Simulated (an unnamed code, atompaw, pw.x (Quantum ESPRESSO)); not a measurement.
## Zr (fcc): variants of one PAW (atompaw) potential in the solid

zirconium, PAW, made with atompaw 4.2.0.5 (PBE, scalar-relativistic). Core [Kr], reference 4d2 5s2 5p0. Waves: 5s (bound): rc 3.00 bohr; 5s channel at 0.05 Ry: rc 3.00 bohr; 5p (bound, empty): rc 3.00 bohr; 5p channel at 0.45 Ry: rc 3.00 bohr; 4d (bound): rc 2.95 bohr; 4d channel at 0.2 Ry: rc 3.00 bohr; 4f channel at 0.05 Ry: rc 3.00 bohr. Local part: bessel scheme, radius 2.00 bohr. Core correction: smooth core density matched at 1.95 bohr. Augmentation charge: besselshape compensation charge, radius 2.50 bohr; PAW radius 3.00 bohr; waves and projectors: custom polynom2 7 10 vanderbiltortho.

Crystal test: fcc Zr in pw.x 7.5, no spin, 13³ k-points, Fermi–Dirac smearing 0.01 Ry, cutoffs set for each file from its atomic test. The reference is all-electron LAPW (unnamed code) with the same functional, mesh and smearing; V0 and B0 come from Birch–Murnaghan fits to the pressures at five volumes. Errors are pseudo minus all-electron; Δ is the rms difference of the E(V) curves that follow from these fits, minima aligned, over ±6 % about the mean V0. Mesh and smearing are coarse, so the numbers serve the comparison and aren't converged zero-temperature values; the lattice is a test structure that the element need not adopt.

All-electron: a0 = 4.534 Å (V0 = 23.31 Å³/atom), B0 = 89.0 GPa.

A dash in a converged row means that the minimum lies outside the volumes sampled.

| change | cutoffs (Ry) | pw.x | a0 (Å) | a0 error (%) | B0 error (%) | Δ (meV/atom) | mean pressure error (GPa) |
| --- | --- | --- | --- | --- | --- | --- | --- |
| base | 45/450 | converged | 4.550 | +0.34 | +4.4 | 4.9 | +1.01 |
| augmentation besselshape compensation charge, radius 2.82 bohr; PAW radius 3.00 bohr; waves and projectors: custom polynom2 7 10 vanderbiltortho | 45/450 | converged | 4.549 | +0.32 | +4.4 | 4.5 | +0.94 |
| local potential bessel scheme, radius 2.48 bohr | 45/450 | converged | 4.554 | +0.44 | +4.6 | 6.2 | +1.29 |
| all radii scaled by about 0.79 (s 2.38, p 2.38, d 2.34, f 2.38 bohr); local potential bessel scheme, radius 1.58 bohr; augmentation besselshape compensation charge, radius 1.98 bohr; PAW radius 2.38 bohr; waves and projectors: custom polynom2 7 10 vanderbiltortho; core correction smooth core density matched at 1.54 bohr | 40/400 | converged; bound ghost | – | – | – | – | -23.65 |
| wave 5s (bound): rc 3.00 bohr becomes 5s (bound): rc 2.76 bohr | 45/450 | failed (c_bands: too many bands are not converged) | – | – | – | – | – |

Question: Give the row for: augmentation besselshape compensation charge, radius 2.50 bohr; PAW radius 3.00 bohr; waves and projectors: custom polynom vanderbiltortho.

Answer: pw.x: converged; bound ghost; mean pressure error (GPa): -17.69.

Timing: 6 of the runs behind this (atompaw) took 3.8 to 4.2 s of wall time each (median 4 s), on one thread of AMD EPYC 9R45. Launch command: `atompaw < Zr.input > Zr.log`. The machines were shared, so the times are rough.
